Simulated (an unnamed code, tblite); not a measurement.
BeZn$_{3}$Se$_{4}$: GFN1-xTB, run from Python

These are simulated results from tblite 0.8.0, not measurements. The cell was built from a prototype and was relaxed with r2SCAN in plane waves (unnamed code). It may be hypothetical. All runs are without spin polarisation.

Space group P-43m (No. 215), cubic; a = 5.540 Å in the conventional setting, 21.25 Å³ an atom. Around Be lie 4 Se at 2.27 Å; around Se lie 1 Be at 2.27 Å and 3 Zn at 2.44 Å; around Zn lie 4 Se at 2.44 Å.

tblite solves periodic systems at the zone centre alone, so the script builds a cluster of 2×2×2 conventional cells (64 atoms), which folds in a coarse mesh of k points.

run.py reads:

```python
import json
from ase import Atoms
from ase.build import make_supercell
from ase.units import Bohr, GPa, Hartree
from tblite.interface import Calculator

atoms = Atoms(['Be', 'Se', 'Zn', 'Se', 'Zn', 'Se', 'Zn', 'Se'],
              cell=[[5.53978069, 0.0, 0.0], [0.0, 5.53978069, 0.0], [0.0, 0.0, 5.53978069]],
              scaled_positions=[[0.0, 0.0, 0.0], [0.236777282, 0.236777282, 0.236777282], [0.5, 0.5, 0.0], [0.763222718, 0.763222718, 0.236777282], [0.5, 0.0, 0.5], [0.763222718, 0.236777282, 0.763222718], [0.0, 0.5, 0.5], [0.236777282, 0.763222718, 0.763222718]],
              pbc=True)
cluster = make_supercell(atoms, [[2, 0, 0], [0, 2, 0], [0, 0, 2]])
calc = Calculator('GFN1-xTB', cluster.numbers, cluster.positions / Bohr, lattice=cluster.cell[:] / Bohr, periodic=cluster.pbc)
calc.set('temperature', 0.02 / Hartree)
calc.set('max-iter', 150)
res = calc.singlepoint()
levels = res.get('orbital-energies') * Hartree
nv = round(res.get('orbital-occupations').sum() / 2)
cells = len(cluster) // len(atoms)
out = {'energy_per_cell': res.get('energy') * Hartree / cells, 'homo': levels[nv - 1], 'lumo': levels[nv],
       'stress': (-res.get('virial') * Hartree / cluster.get_volume() / GPa).tolist(), 'charges': res.get('charges')[:len(atoms)].tolist(), 'electrons': 2 * nv / cells}
json.dump(out, open('results.json', 'w'))
for key, value in out.items():
    print(key, value)
```

Command: `python run.py`.

Output:

```
------------------------------------------------------------
  cycle        total energy    energy error   density error
------------------------------------------------------------
      1     -135.0612275475  -1.3478531E+02   6.9726420E-01
      2     -135.6520998067  -5.9087226E-01   3.7113528E-01
      3     -135.5789031935   7.3196613E-02   2.2761109E-01
      4     -135.8342355411  -2.5533235E-01   2.4473698E-02
      5     -135.8397234146  -5.4878735E-03   7.6953537E-03
      6     -135.8402810365  -5.5762188E-04   2.0846991E-03
      7     -135.8402923017  -1.1265261E-05   2.0023999E-03
      8     -135.8403339986  -4.1696909E-05   5.3409108E-05
      9     -135.8403340108  -1.2152242E-08   1.0097345E-04
     10     -135.8403341007  -8.9916881E-08   5.2788632E-05
     11     -135.8403341158  -1.5153063E-08   3.7712217E-05
     12     -135.8403341312  -1.5379413E-08   5.8733392E-06
------------------------------------------------------------

energy_per_cell -462.0504712154713
homo -10.25238003429042
lumo -10.25237852583195
stress [[4.7243444377296235, -1.2226831719752987e-05, -1.222683172436761e-05], [-1.2226831719362406e-05, 4.724344437729745, -1.2226831702057478e-05], [-1.222683172428503e-05, -1.2226831702198405e-05, 4.724344437729674]]
charges [0.23418671969704463, -0.14288314982028394, 0.11243799913786989, -0.14288145280446757, 0.11243799913787023, -0.14288145280446252, 0.11243799913786845, -0.14288145280443784]
electrons 32.0
```

The cycle table is in hartree for the whole cluster, and the lines after it are in eV (the energy for one cell). The printed stress is in GPa and positive in compression, and the pressure is its mean diagonal.

GFN1-xTB gives no gap at the points read. On the same cell, plane-wave PBE (unnamed code, 6×6×6 k points and the special points) gives a gap of 1.89 eV and r2SCAN a gap of 2.48 eV; on shared hosts these took about 22 and 46 core-seconds on the 8-atom cell. Semilocal gaps usually lie below measured ones. This method closes a gap that PBE finds, a failure in kind.

The same script was run on cells scaled at fixed shape and fractional coordinates:

```
volume (Å³/atom)  energy (meV/atom)  pressure (GPa, positive in compression)  gap (eV)
           18.70              159.4                                    16.66      0.13
           19.98               56.3                                     9.69      0.05
           21.25                0.0                                     4.72      0.00
           22.53              -22.1                                     1.01      0.00
           23.80              -18.4                                    -1.80      0.00
```

A Birch-Murnaghan fit puts the minimum at 22.94 Å³/atom, 8.0 % above the given cell, with a bulk modulus of 52.2 GPa at fixed shape.

xTB was fitted mostly to molecules, and a small cluster samples few k points, so gaps, pressures and kinks along a curve can be far from a solid's.

Spin-orbit coupling is left out.
